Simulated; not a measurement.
Method: DFT PBE, scalar-relativistic, plane waves, PAW. The final run on the 10-atom cell used 420 eV, a Γ-centred 6×6×8 mesh, 0.10 eV smearing and no spin polarisation.

Formation energies are uncorrected and count from the elements' standard states at the same level.

Task: Give a relaxed trial structure of a tetragonal metal that holds Ca and 2 more elements, with a formation energy near −1.83 eV/atom and a density near 5.27 g/cm³, in a cell of 10 atoms.

Result: CaHgF₃, space group P4/nmm (No. 129). Ca is surrounded by 12 F at 3.22–3.24 Å and 4 Hg at 3.58 Å; Hg is surrounded by 6 F at 2.28–2.39 Å and 4 Ca at 3.58 Å; F on a site of symmetry 2/m has 2 Hg at 2.33 Å, 2 F at 2.83 Å, 4 F at 3.17 Å and 4 Ca at 3.24 Å; F on a site of symmetry 4mm is surrounded by 2 Hg at 2.28–2.39 Å, 4 F at 2.83 Å and 4 Ca at 3.22 Å.

```cif
data_structure
_symmetry_space_group_name_H-M 'P4/nmm:1'
_symmetry_Int_Tables_number 129
_cell_length_a 6.3334
_cell_length_b 6.3334
_cell_length_c 4.6763
_cell_angle_alpha 90.000
_cell_angle_beta 90.000
_cell_angle_gamma 90.000
_cell_volume 187.58
loop_
_atom_site_label
_atom_site_type_symbol
_atom_site_symmetry_multiplicity
_atom_site_Wyckoff_symbol
_atom_site_fract_x
_atom_site_fract_y
_atom_site_fract_z
_atom_site_occupancy
Ca1 Ca 2 b 0.00000 0.00000 0.50000 1
Hg1 Hg 2 c 0.50000 0.00000 0.14063 1
F1 F 4 d 0.75000 0.75000 0.00000 1
F2 F 2 c 0.50000 0.00000 0.62900 1
```

* Volume per atom: 18.76 Å³
* Density: 5.27 g/cm³
* Energy over the elements: −1.83 eV/atom
* Gap on the 6×6×8 mesh of the 10-atom cell: 0 eV (a metal)

It was reached by relaxing an invented guess, and it needn't be the stable form of this composition. The answer needn't be unique; the calculation gave this one.

These runs have no spin–orbit coupling, which can matter for Hg. Symmetry constrained the relaxation, so the result can be a saddle point.

Wall-clock times with 10 atoms in the input, where recorded: PBE single point, 26 s; PBE cell relaxation (2 runs), 6.1 to 9.8 min each. They ran on one thread of Intel Xeon at 2.5 GHz (Skylake/Cascade Lake). Launch command: `dft run input.yaml --threads 1 --pin off --max-ram 2560MiB --backend cpu --events-out ev --progress --plain --runs-dir out`. Each time covers all that its run computed. The hosts were shared, and the program was a development build.
